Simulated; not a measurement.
All numbers below come from DFT PBE, scalar-relativistic, plane waves, PAW. Cutoff 420 eV, Γ-centred meshes of about 0.25 Å⁻¹ or finer for metals and 0.3 Å⁻¹ for insulators (2π included), Gaussian smearing. No spin polarisation.

These are static total energies at zero pressure.

Two relaxed structures of InBiO₂:

A.

```yaml
crystal:
  lattice:
    - [3.39025, 0.00000, 0.00000]
    - [-1.69512, 2.93604, 0.00000]
    - [0.00000, 0.00000, 13.96214]
  atoms:
    - { symbol: In, position: [0.00000, 0.00000, 0.00000] }
    - { symbol: In, position: [0.00000, 0.00000, 0.50000] }
    - { symbol: Bi, position: [0.66667, 0.33333, 0.75000] }
    - { symbol: Bi, position: [0.33333, 0.66667, 0.25000] }
    - { symbol: O, position: [0.66667, 0.33333, 0.57832] }
    - { symbol: O, position: [0.33333, 0.66667, 0.42168] }
    - { symbol: O, position: [0.66667, 0.33333, 0.92168] }
    - { symbol: O, position: [0.33333, 0.66667, 0.07832] }
```

B.

```yaml
crystal:
  lattice:
    - [1.69514, 0.97869, 6.98114]
    - [-1.69514, 0.97869, 6.98114]
    - [0.00000, -1.95738, 6.98114]
  atoms:
    - { symbol: In, position: [0.50000, 0.50000, 0.50000] }
    - { symbol: Bi, position: [0.00000, 0.00000, 0.00000] }
    - { symbol: O, position: [0.88554, 0.88554, 0.88554] }
    - { symbol: O, position: [0.11446, 0.11446, 0.11446] }
```

Task: Which is lower in energy, and by how much?

Result: They are level within the accuracy (under 1 meV/atom apart). A has space group P6_3/mmc (No. 194), 17.4 Å³/atom and no gap on its mesh; B has the delafossite type, space group R-3m (No. 166), 17.4 Å³/atom and no gap. In A, In is surrounded by 6 O at 2.24 Å; around Bi lie 2 O at 2.40 Å; O is surrounded by 3 In at 2.24 Å and 1 Bi at 2.40 Å. In B, In is surrounded by 6 O at 2.24 Å; Bi has 2 O at 2.40 Å; O is surrounded by 3 In at 2.24 Å and 1 Bi at 2.40 Å. Both come from trial cells of a structure search.

For metals, differences of a few meV/atom aren't resolved. These runs have no spin–orbit coupling, which can matter for Bi. With atoms moved at random, B ended within 5 meV/atom of its own energy, in a cell of lower symmetry. Other cells relaxed within their symmetry can be saddle points.

Wall time of the runs, where recorded: PBE cell relaxation (2 runs, 4 to 8 atoms), 39 to 69 s each on one thread; PBE phonon run, 11 min on 3 threads. They ran on Intel Xeon 6975P-C (Granite Rapids). Launch command of the longest: `dft run input.yaml --threads 3 --pin off --max-ram 7680MiB --backend cpu --events-out ev --progress --plain --runs-dir out`. This isn't a like-for-like benchmark. The hosts were shared with other jobs. The program was a development build.
